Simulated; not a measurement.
A relaxation of cell and atoms of Cd4TeO3 as one 8-atom ordering (P-43m) on the zincblende lattice with a PAW code, at the level PBE. It starts from a guessed cell.

input.yaml:
```yaml
crystal:
  lattice:
    - [4.9713322279, 0.0, 0.0]
    - [0.0, 4.9713322279, 0.0]
    - [0.0, 0.0, 4.9713322279]
  atoms:
    - { symbol: O, position: [0.5, 0.0, 0.0] }
    - { symbol: Cd, position: [0.25, 0.75, 0.75] }
    - { symbol: O, position: [0.0, 0.5, 0.0] }
    - { symbol: Cd, position: [0.75, 0.25, 0.75] }
    - { symbol: O, position: [0.0, 0.0, 0.5] }
    - { symbol: Cd, position: [0.75, 0.75, 0.25] }
    - { symbol: Te, position: [0.5, 0.5, 0.5] }
    - { symbol: Cd, position: [0.25, 0.25, 0.25] }
kpoints:
  mp_grid: { grid: [6, 6, 6] }
hamiltonian:
  xc: pbe
scf:
  occupations: { method: fermi_dirac, width: 0.02 }
relax:
  f_tol: 0.005
  cell: {}
```

Run as `dft run input.yaml --threads 2 --pin off --max-ram 29491MiB --backend cpu --events-out ev --progress --plain --runs-dir out`.

Question: It ran on 2 threads of AMD EPYC 7R13 Processor (Zen 3), on a shared host, load about 0.7 per core. About how long did it take, and what peak of host memory did it reach?

Answer: About 56 s, with a peak of 0.67 GiB.

Output, abridged:
```
Functional definition: PBE
Crystal: 8 atoms, lattice volume = 122.862 Å³
Basis set: ecut = 420 eV, 2469 PW (Γ)
Bands: 69, of which v1, the nominal top of the filled ones, is band 57 counted from 1 (56 counted from 0)
Symmetry: 24 space group operations
Space group: P-43m (ITA 215)
k-points: 20 of 216 (time reversal used)
preconditioner: auto → Resta (q_TF=auto, 2.694 Å⁻¹)  ε∞=5.0  [σ=0.020 eV  ℏωp=28.4 eV]
relax step 1: F+E_penalty+E_count = -41688.37935810 eV  max|allowed force component| = 6.005e0 eV/Å  Δτ_max = 0.0000 Å  P = +58.306 GPa  Ω = 122.862 Å³
relax step 2: F+E_penalty+E_count = -41696.56703645 eV  max|allowed force component| = 1.328e0 eV/Å  Δτ_max = 0.1951 Å  P = +19.195 GPa  Ω = 139.459 Å³
relax step 3: F+E_penalty+E_count = -41697.81649552 eV  max|allowed force component| = 6.942e-1 eV/Å  Δτ_max = 0.0324 Å  P = +5.608 GPa  Ω = 153.455 Å³
relax step 4: F+E_penalty+E_count = -41698.09105458 eV  max|allowed force component| = 2.211e-1 eV/Å  Δτ_max = 0.0502 Å  P = +0.864 GPa  Ω = 159.363 Å³
relax step 5: F+E_penalty+E_count = -41698.11591747 eV  max|allowed force component| = 2.355e-2 eV/Å  Δτ_max = 0.0272 Å  P = -0.306 GPa  Ω = 160.807 Å³
relax step 6: F+E_penalty+E_count = -41698.11756207 eV  max|allowed force component| = 6.152e-3 eV/Å  Δτ_max = 0.0032 Å  P = -0.065 GPa  Ω = 160.356 Å³
relax step 7: F+E_penalty+E_count = -41698.11782474 eV  max|allowed force component| = 5.193e-6 eV/Å  Δτ_max = 0.0011 Å  P = +0.000 GPa  Ω = 160.230 Å³
relax step 8: F+E_penalty+E_count = -41698.37579118 eV  max|allowed force component| = 1.673e-3 eV/Å  Δτ_max = 0.0000 Å  P = +2.074 GPa  Ω = 160.230 Å³  (SCF on a basis re-selected at this cell)
relax step 9: F+E_penalty+E_count = -41698.39654008 eV  max|allowed force component| = 4.266e-3 eV/Å  Δτ_max = 0.0044 Å  P = +0.471 GPa  Ω = 163.701 Å³
relax step 10: F+E_penalty+E_count = -41698.39571847 eV  max|allowed force component| = 2.738e-3 eV/Å  Δτ_max = 0.0002 Å  P = -0.040 GPa  Ω = 164.877 Å³
relax step 11: F+E_penalty+E_count = -41698.40453314 eV  max|allowed force component| = 2.809e-3 eV/Å  Δτ_max = 0.0000 Å  P = -0.037 GPa  Ω = 164.877 Å³  (SCF on a basis re-selected at this cell)
Free energy (F): -41698.404533 eV
Internal energy: -41698.404032 eV  (E = F + TS)
E sigma→0 (E₀):  -41698.404283 eV
Entropy (-TS):   -0.000501 eV (-0.063 meV/atom)
Fermi energy:    8.407342 eV
--- Forces (eV/Å), atoms counted from 1 ---
  atom   1  O       0.00000      0.00000      0.00000
  atom   2  Cd      0.00281    -0.00281    -0.00281
  atom   3  O       0.00000      0.00000      0.00000
  atom   4  Cd    -0.00281      0.00281    -0.00281
  atom   5  O       0.00000      0.00000      0.00000
  atom   6  Cd    -0.00281    -0.00281      0.00281
  atom   7  Te      0.00000      0.00000      0.00000
  atom   8  Cd      0.00281      0.00281      0.00281
--- Stress (GPa, compression-positive) ---
       -0.036687       0.000000       0.000000
        0.000000      -0.036687       0.000000
        0.000000       0.000000      -0.036687
  P = ⅓ Tr σ = -0.0367 GPa (-0.367 kbar)
--- Relaxed structure (9 steps of the walk, 9 accepted, 2 SCFs on fresh bases) ---
  F+E_penalty+E_count = -41698.40453314 eV   max|allowed force component| = 2.809e-3 eV/Å
  cell:  # Å, volume = 164.8772 Å³
    - [5.483446, 0.000000, 0.000000]
    - [0.000000, 5.483446, 0.000000]
    - [0.000000, 0.000000, 5.483446]
  atoms:
    - { symbol: O, position: [0.500000, 0.000000, 0.000000] }
    - { symbol: Cd, position: [0.214630, 0.785370, 0.785370] }
    - { symbol: O, position: [0.000000, 0.500000, 0.000000] }
    - { symbol: Cd, position: [0.785370, 0.214630, 0.785370] }
    - { symbol: O, position: [0.000000, 0.000000, 0.500000] }
    - { symbol: Cd, position: [0.785370, 0.785370, 0.214630] }
    - { symbol: Te, position: [0.500000, 0.500000, 0.500000] }
    - { symbol: Cd, position: [0.214630, 0.214630, 0.214630] }
```

The walk took 9 steps, besides SCFs solved again on a fresh basis, and changed the volume by +34.2 %. The last SCF, on a fresh basis, lies 1253 meV an atom below the first. Final cell: the symmetry is P-43m (No. 215, cubic); conventional cell a = 5.483 Å, 20.61 Å³ an atom. O has 4 Cd at 2.28 Å; Cd has 3 O at 2.28 Å and 1 Te at 2.71 Å; Te has 4 Cd at 2.71 Å.

No spin polarisation. The prototype was imposed, so other structures may be more stable.
